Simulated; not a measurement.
Cost of a DFT run on Sn2S3

```yaml
crystal:
  lattice:
    - [8.864, 0.0, 0.0]
    - [0.0, 3.747, 0.0]
    - [0.0, 0.0, 14.02]
  atoms:
    - { symbol: Sn, position: [0.1662908232, 0.25, 0.9477621335] }
    - { symbol: Sn, position: [0.8337091768, 0.75, 0.0522378665] }
    - { symbol: Sn, position: [0.6662908232, 0.25, 0.5522378665] }
    - { symbol: Sn, position: [0.3337091768, 0.75, 0.4477621335] }
    - { symbol: Sn, position: [0.4901686059, 0.75, 0.8303497651] }
    - { symbol: Sn, position: [0.5098313941, 0.25, 0.1696502349] }
    - { symbol: Sn, position: [0.9901686059, 0.75, 0.6696502349] }
    - { symbol: Sn, position: [0.0098313941, 0.25, 0.3303497651] }
    - { symbol: S, position: [0.2891290617, 0.25, 0.7856674081] }
    - { symbol: S, position: [0.7108709383, 0.75, 0.2143325919] }
    - { symbol: S, position: [0.7891290617, 0.25, 0.7143325919] }
    - { symbol: S, position: [0.2108709383, 0.75, 0.2856674081] }
    - { symbol: S, position: [0.9806048558, 0.75, 0.8918605539] }
    - { symbol: S, position: [0.0193951442, 0.25, 0.1081394461] }
    - { symbol: S, position: [0.4806048558, 0.75, 0.6081394461] }
    - { symbol: S, position: [0.5193951442, 0.25, 0.3918605539] }
    - { symbol: S, position: [0.3426370504, 0.75, 0.0058856539] }
    - { symbol: S, position: [0.6573629496, 0.25, 0.9941143461] }
    - { symbol: S, position: [0.8426370504, 0.75, 0.4941143461] }
    - { symbol: S, position: [0.1573629496, 0.25, 0.5058856539] }
kpoints:
  mp_grid: { grid: [4, 9, 3] }
scf:
  occupations: { method: fermi_dirac, width: 0.02 }
hamiltonian:
  xc: r2scan
  pseudopotentials: { kind: paw }
output:
  forces: true
  stress: true
  populations: true
  efg:
    quadrupole_moments_barn: { Sn: -0.132, S: -0.0694 }
    contact_densities: true
```

The quadrupole moment typed for Sn is that of the 23.9 keV Mössbauer state of ¹¹⁹Sn; the ground state has I = 1/2 and no quadrupole moment.

```sh
dft run input.yaml --threads 4 --pin off --max-ram 8192MiB --backend cpu --events-out ev --progress --plain --runs-dir out
```

It runs on 4 threads of Arm Neoverse V1 (aarch64; 8 cores open to the job, memory cap 8.0 GiB, no GPU), a shared host with a load of 0.7 a core.

Q: How much time and memory should be set aside?

A: About 86 s of wall time (5.6 min of CPU time) and 3.3 GiB. The run holds 184 valence electrons in 112 bands, about 11819 plane waves a k-point and 30 irreducible k-points, and took 8 SCF iterations. Times on a shared host vary by tens of per cent.
